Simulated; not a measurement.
An input:

```yaml
crystal:
  lattice:
    - [-1.6201637481, 1.9757895265, 1.4463750422]
    - [1.9757895265, -1.6201637481, 1.4463750422]
    - [3.2331480805, 3.2331480805, -0.7950457778]
  atoms:
    - { symbol: Ti, position: [0.0416786235, 0.9583213765, 0.0] }
    - { symbol: Ti, position: [0.7083213765, 0.2916786235, 0.5] }
hamiltonian:
  xc: r2scan
  pseudopotentials:
    kind: paw
    paw:
      Ti: "pseudopotentials/Ti.paw"
basis:
  ecutwfc: 500
  fft_grid_basis: typed
kpoints:
  mp_grid: { grid: [14, 14, 8], shift: [0, 0, 0] }
magnetization:
  spin_polarized: false
scf:
  occupations: { method: fermi_dirac, width: 0.1 }
  lower_state_search: "off"
output:
  stress: true
  write_density: true
  write_potential: true
  elf: true
  volumetric_format: npy
```

Terminal output

```
Warning: 4 symmetry operations that the atoms keep within the bar at which the run's group was sought (crystal.symmetry.tolerance 1.0e-5, or twice it) were not taken beside the 4 unitary ones that the detection took (of a slab, those that keep its plane). If the more symmetric cell is meant, write the vectors of crystal.lattice to more decimals, or, with the positions in fractional coordinates, give it by lengths and angles (which lays the cell in the standard orientation, to which the deck's other Cartesian keys then refer), with the lengths that are meant to be equal typed equal, the angles likewise, and each angle that the symmetry fixes typed at its exact value (of a frozen-density pass: in the run whose state it reads). The detection then takes those 4 too, where the atoms keep them as a group. The lattice (crystal.lattice as typed, or as saved on a frozen-density pass laid at its state's geometry) misses each of them by more than the tolerance, the farthest off changing a squared length by the fraction 4.2e-5. The run does not impose them: its cell is that one, or, where this deck is also told that its lattice was moved onto its group, that cell laid onto the operations that were taken. If the cell is strained on purpose, what lies past the tolerance is rightly left out.
Engine: dft, x86_64-unknown-linux-gnu
Pseudopotentials: kind: paw
Pseudopotential: Ti, paw, valence charge 12, recommended cutoff 500 eV (meta_gga) 
Functional definition: r2SCAN
  parameter k0 = 0.174
  parameter k1 = 0.065
  parameter a1 = 4.9479
  exchange = r2scan_x(k0 = k0, k1 = k1, a1 = a1)
  correlation = r2scan_c
Crystal: 2 atoms, lattice volume = 34.649 Å³
Basis set: ecut = 500 eV, 881 PW (Γ), exchange–correlation on 96×96×144 points (64 copies of the dense FFT grid, shifted against one another)
Bands: 16, of which v1, the nominal top of the filled ones, is band 12 counted from 1 (11 counted from 0)
Symmetry: 4 space group operations
Space group: C2/c (ITA 15), of the structure as read, at distance tolerance 3.3e-5 Å
k-points: 429 of 1568
Non-local potential: Ti, projectors of the file, l = 0: 3, l = 1: 2, l = 2: 3, l = 3: 1
PAW form: soft (Blöchl's): semilocal exchange-correlation on the pseudo side does not see the compensation charge
PAW frozen core: Ti, regenerated for the run's functional (the file was generated under x = pbe(κ = 0.804, μ = 0.2195149727645171), c = pbe(β = 0.06672455060314922))
PAW one-centre angular grid: Ti, 590 points (default); XC on 160 Gauss nodes
Initial density: superposition of atomic densities (neutral atoms: chi_scale 0, normalization atom), corrected by the library's trained network
Initial wavefunctions: pseudopotential atomic-orbital guess
Functional: x = r2scan, c = r2scan; τ floored in thin density (d = 2e-4 eV/Å³)
SCF iter   1: F=-5008.722009 eV  HF=-5008.725147 eV  |F-HF|=3.14e-3  |Δ(HF+E_count)|=         —  Δρ=1.63e-2  dr2=8.20e-2  dr2_τ=1.56e-2  ethr=1.77e-3  ⟨swp⟩=3.4  Hψ=30438  notcnv=0
SCF iter   2: F=-5008.766562 eV  HF=-5008.769090 eV  |F-HF|=2.53e-3  |Δ(HF+E_count)|=   4.39e-2  Δρ=5.74e-3  dr2=9.88e-3  dr2_τ=7.82e-4  ethr=3.41e-4  ⟨swp⟩=2.8  Hψ=17928  notcnv=0
SCF iter   3: F=-5008.769963 eV  HF=-5008.769436 eV  |F-HF|=5.28e-4  |Δ(HF+E_count)|=   3.46e-4  Δρ=1.57e-3  dr2=3.51e-4  dr2_τ=9.98e-5  ethr=4.12e-5  ⟨swp⟩=3.0  Hψ=14975  notcnv=0
SCF iter   4: F=-5008.770029 eV  HF=-5008.770000 eV  |F-HF|=2.85e-5  |Δ(HF+E_count)|=   5.64e-4  Δρ=3.56e-4  dr2=1.71e-5  dr2_τ=2.23e-6  ethr=1.46e-6  ⟨swp⟩=2.0  Hψ=12848  notcnv=0
SCF iter   5: F=-5008.770032 eV  HF=-5008.770032 eV  |F-HF|=4.92e-10  |Δ(HF+E_count)|=   3.17e-5  Δρ=2.49e-5  dr2=1.14e-7  dr2_τ=1.17e-8  ethr=7.12e-8  ⟨swp⟩=2.0  Hψ=11211  notcnv=0
SCF iter   6: F=-5008.770032 eV  HF=-5008.770032 eV  |F-HF|=2.95e-10  |Δ(HF+E_count)|=   5.47e-8  Δρ=4.93e-6  dr2=4.49e-9  dr2_τ=3.93e-10  ethr=4.17e-10  ⟨swp⟩=7.1  Hψ=41116  notcnv=0
SCF 1 converged in 6 iterations: F = -5008.770032 eV  dr2 = 4.49e-9
SCF converged after 6 iterations
Free energy (F): -5008.770032 eV
Harris-Foulkes:  -5008.770032 eV  (|F-HF|=2.95e-10)
Internal energy: -5008.705515 eV  (E = F + TS)
E sigma→0 (E₀):  -5008.737773 eV
Entropy (-TS):   -0.064517 eV (-32.258 meV/atom)
Fermi energy:    13.437215 eV
--- Per-component energies (eV) ---
  E_band       = -340.371511
  E_kinetic    = 544.838129
  E_local      = -1616.297164  (includes V_loc(G=0)·N_el)
  E_nonlocal   = 14.516912
  E_hartree    = 661.901688
  E_xc         = -185.691612
  E_vxc        = -265.409053  (∫ρ·V_xc dr)
  E_paw        = -2113.361760  (= ΣΔE_a)
  E_vpaw       = -360.075567  (= ΣTr[D̂ρ^β])
  E_aug_tail   = 0.000172  (compensation charges beyond the density's cutoff)
  E_vtau       = 18.249129  (kinetic-family band-sum trace: ∫τ·v_τ [+ j·A + Jᵃ·Aᵃ] dr)
  E_ewald      = -2314.104967
  E_core_change = -0.506914  (= ΣΔE_core)
  E_smearing   = -0.064517  (= −TS)
  E_closure    = 0.000000  (closes the sum)
  Σ components = -5008.770032   (vs F -5008.770032, Δ=0.00e0)
--- Stress (GPa, compression-positive) ---
       -0.001578      -0.003987       0.001814
       -0.003987      -0.001578       0.001814
        0.001814       0.001814       0.002680
  P = ⅓ Tr σ = -0.0002 GPa (-0.002 kbar)
--- Band table (eV; the first three rows and the last of 429) ---
  k-point 0: bands = ["-45.7950", "-45.6495", "-21.3439", "-20.6802", "-20.6802", "-20.5994", "-20.5759", "-20.5759", "6.8046", "10.5885", "14.0504", "14.3169", "14.3172", "14.4441", "14.8522", "14.8523"]
  k-point 1: bands = ["-45.7896", "-45.6551", "-21.3167", "-20.6763", "-20.6763", "-20.6290", "-20.5799", "-20.5799", "6.9436", "10.5077", "13.8437", "14.2567", "14.2570", "14.3631", "14.7769", "14.7769"]
  k-point 2: bands = ["-45.7739", "-45.6710", "-21.2388", "-20.7127", "-20.6651", "-20.6650", "-20.5913", "-20.5913", "7.3485", "10.1932", "13.4903", "14.1395", "14.1698", "14.1701", "14.5949", "14.5949"]
  k-point 428: bands = ["-45.6472", "-45.6472", "-21.2419", "-21.2419", "-20.7671", "-20.7671", "-20.7396", "-20.7396", "10.7710", "10.7710", "12.5857", "12.5857", "14.7110", "14.7110", "15.3612", "15.3612"]
```

Command:

```sh
dft run input.yaml --threads 1 --pin off --max-ram 3584MiB --backend cpu --events-out ev --progress --plain --runs-dir out
```

On 1 thread of Intel(R) Xeon(R) Platinum 8259CL CPU @ 2.50GHz (Skylake/Cascade Lake) (shared host) this took about 42 s of wall time and 41 s of CPU time.
